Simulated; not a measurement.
# What DFT gives for YbNiSn

```xyz
6
Lattice="2.2472 3.9963 -0.0011 -2.3120 4.0337 -0.0003 -0.0013 -0.0013 7.6635" Properties=species:S:1:pos:R:3 pbc="T T T"
Yb    2.0582    4.2119    1.7950
Yb   -0.0340    7.9411    5.6983
Ni    0.0778    2.6604    0.6699
Ni    0.1348    5.2839    4.4198
Sn    0.0905    2.7316    4.1097
Sn    0.0948    5.4790    0.2038
```

The numbers come from plane-wave PAW DFT: PBE, collinear spin, 420 eV, 5×5×3 (shifted by 0.5, 0, 0 steps) k points, fermi-dirac occupations (width 0.1 eV). Nothing was relaxed.

The state carries no moments; the state need not be the lowest.

What is the formation energy?

-0.27 eV an atom against the elements' usual phases (free molecules for gases, crystals otherwise, with no correction for O₂ or N₂), so it is bound against them; other compounds may still compete. Relaxing would lower it.

How is the charge shared?

Bader charges in e: Yb +1.29, Ni -0.70, Sn -0.61 to -0.57. In the mean Yb gives up most and Ni takes most.

What do density and ELF say about some of the short contacts?

Ni–Sn at 2.56 Å: least valence density 0.37 e/Å³ and ELF 0.35 there. Yb–Ni at 2.70 Å: least valence density 0.26 e/Å³ and ELF 0.16 there. Yb–Sn at 2.83 Å: least valence density 0.27 e/Å³ and ELF 0.18 there. Both are smooth PAW fields, read partly inside the augmentation spheres.

What does the stress say?

The pressure is -1.6 GPa (compression positive), so with the atoms held at these fractions the cell would first shrink; the forces are large, so a full relaxation may end otherwise. The principal stresses -4.7, -1.8, 1.7 GPa differ, so its shape would change too.

Is there a gap?

It is a metal, with about 6.7 states/eV a cell as the mean within 0.25 eV of the Fermi level, mostly Yb f (29 %), Sn p (24 %) and Ni d (24 %).

Which atom feels the largest force, and which way?

The largest is on Yb1: 2.50 eV/Å, components (1.42, -0.80, 1.89). It makes 123° with the line to a nearest neighbour, Ni3 at 2.70 Å.

Origin: a cell with some sites substituted, so it need not be a known compound. Caveats: the input typed no starting moments; the k mesh is coarse if the cell is a metal; atoms or cell far from equilibrium; f levels without a U or exact exchange are poorly placed.

The run behind this (6 atoms in its input) needed 5.1 min of wall time on one thread (processor not recorded). The program was a development build.
